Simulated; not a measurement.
Computed with DFT PBE, scalar-relativistic, plane waves, PAW. All cells share a 420 eV cutoff and Γ-centred k meshes spaced at most about 0.3 Å⁻¹ (about 0.25 or finer for metals, 2π included). No spin polarisation.

These are static total energies at zero pressure.

Question: Which of these relaxed structures of Y₃Zr₂F is the lowest in energy?
1. Space group R-3m (No. 166), trigonal, a = 6.848 Å, c = 10.974 Å. Around Y lie 2 F at 2.69 Å, 2 Zr at 3.12 Å, 4 Y at 3.42 Å, 4 Zr at 3.64 Å and 4 Y at 4.16 Å; Zr has 1 Zr at 2.48 Å, 3 Y at 3.12 Å and 6 Y at 3.64 Å; F has 6 Y at 2.69 Å.
2. Space group P6/mmm (No. 191), hexagonal, a = 6.511 Å, c = 6.787 Å. Y is surrounded by 4 Y at 3.26 Å and 4 Zr at 3.51 Å; Zr is surrounded by 1 F at 2.09 Å, 1 Zr at 2.60 Å and 6 Y at 3.51 Å; F is surrounded by 2 Zr at 2.09 Å.
3. Space group I4/mmm (No. 139), tetragonal, a = 5.809 Å, c = 11.108 Å. Y on a site of symmetry 4mm is surrounded by 1 F at 2.08 Å, 4 Zr at 2.99 Å, 1 Y at 3.47 Å and 5 Y at 4.16–4.34 Å; Y on a site of symmetry 4/mmm has 2 Y at 3.47 Å and 8 Zr at 4.02 Å; around Zr lie 4 Y at 2.99 Å; F has 2 Y at 2.08 Å.

Answer: 1. The next of these, cell 3, lies 0.52 eV/atom higher. Counting Y or Zr atoms around F (for each partner element, those within 1.25 times its shortest distance or 1.15 times the sum of covalent radii, where it is the nearest in units of that sum or under 1.3): cell 1 has F 6; cell 3 has F 2; cell 2 has F 2. All come from invented guesses.

Cells relaxed within their symmetry can be saddle points. Some structure types and database cells were kept out of the candidates from the start, so a known form may be missing.
